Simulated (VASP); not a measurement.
Runs of VASP 6.6.1 on NbSeS. The cell holds a slab with vacuum, 3 atoms: a = 3.746 Å, b = 3.746 Å, c = 32.000 Å, α = 90.00°, β = 90.00°, γ = 120.00°. The cell was built by a generator and needn't be a form met in nature.

```tsv
task	cell	k mesh	gap on the mesh (eV)	largest force (eV/Å)	work function (eV)
single point	P3m1, 129.61 Å³/atom	6 × 6 × 1	none	2.06	(a)
single point	P3m1, 107.92 Å³/atom	15 × 15 × 1	none	0.17	5.28
relaxation of the atoms	atoms relaxed from: strain along x -0.020, atoms relaxed	15 × 15 × 1	none	-	-
single point	P3m1, 106.2 Å³/atom	15 × 15 × 1	none	0.03	-
single point	strain along x -0.020, atoms relaxed	15 × 15 × 1	none	0.03	-
```

Alike in all rows: level PBE+D3(BJ); potentials or basis VASP PAW PBE potentials, release 64 (Nb_sv, S, Se); no spin polarisation; cutoff (eV) 520; smearing gaussian 0.1 eV.

**Question.** Fill in the values left out.

**Answer.** (a) 5.61.

A k mesh can miss the band edges, and the runs leave out spin-orbit coupling on Nb, Se.

A gap of «none» marks a metal or a gap under the smearing width.

Wall time of the runs with 3 atoms in the input: PBE+D3(BJ) single point (4 runs), 1.8 to 9.4 min each on one MPI rank of Intel Xeon Platinum 8488C (Sapphire Rapids); PBE+D3(BJ) relaxation, 15 min on one MPI rank of AMD EPYC 9R45 (Zen 5). This isn't a like-for-like benchmark. The hosts were shared with other jobs, which can slow a run.
